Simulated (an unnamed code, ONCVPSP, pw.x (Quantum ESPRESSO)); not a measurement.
# scandium: does the ONCV potential hold in the solid?

Sc, optimised norm-conserving Vanderbilt (ONCV), made with ONCVPSP 4.0.1 (LDA (Perdew-Wang 92), scalar-relativistic). Core [Ne], reference 3s2 3p6 3d1 4s0.5 (charge +1.5). Waves: 3s+4s: rc 2.00 bohr, ncon 3, nbas 7, qcut 4.6 1/bohr, 2 projectors; 3p: rc 1.70 bohr, ncon 4, nbas 7, qcut 7.7 1/bohr, 2 projectors, debl 2.6 Ha; 3d: rc 1.60 bohr, ncon 4, nbas 9, qcut 9.1 1/bohr, 2 projectors, debl 1 Ha. Local part: polynomial inside 1.40 bohr (lpopt 5, dvloc0 0 Ha). Core correction: Teter function, fcfact 4, rcfact 1.4.

Atomic tests: cutoffs needed: 32 Ha and 36 Ha (the cutoffs (Ha) at which the residual kinetic energy of the hardest occupied pseudo-wave falls to 1 and 0.1 mHa per electron); ghost test: no bound ghost flagged; no localised positive-energy state flagged; largest excitation error: +16 meV (all-electron minus pseudo) for 3s2 3p5 3d1 4s2, out of 4 test configurations.

Crystal test: sc Sc in pw.x 7.5, no spin, 12³ k-points, Fermi–Dirac smearing 0.01 Ry, cutoffs 85/340 Ry. The reference is all-electron LAPW (unnamed code) with the same functional, mesh and smearing; V0 and B0 come from Birch–Murnaghan fits to the pressures at five volumes. Errors are pseudo minus all-electron; Δ is the rms difference of the E(V) curves that follow from these fits, minima aligned, over ±6 % about the mean V0. Mesh and smearing are coarse, so the numbers serve the comparison and aren't converged zero-temperature values; the lattice is a test structure that the element need not adopt.

```
V (Å³/atom)  P all-electron (GPa)  P pseudo (GPa)
     22.086                  2.33            2.34
     22.667                  1.17            1.19
     23.248                  0.12            0.14
     23.829                 -0.83           -0.81
     24.410                 -1.69           -1.67
```

All-electron: a0 = 2.857 Å (V0 = 23.32 Å³/atom), B0 = 39.6 GPa.

Pseudopotential: mean pressure error (GPa): +0.02; a0 (Å): 2.858; a0 error (%): +0.02; B0 error (%): -0.3; Δ (meV/atom): 0.1.

At the middle volume, how do free energy and pressure move when the wave cutoff is lowered (ecutrho kept at four times it)?

```tsv
cutoff (Ry)	shift of F (meV/atom)	shift of P (GPa)
38	+1046.4	-19.02
51	+195.6	-6.61
68	+7.3	-0.56
```

The 8 pw.x runs together took about 2.8 min on one core of a shared server CPU.
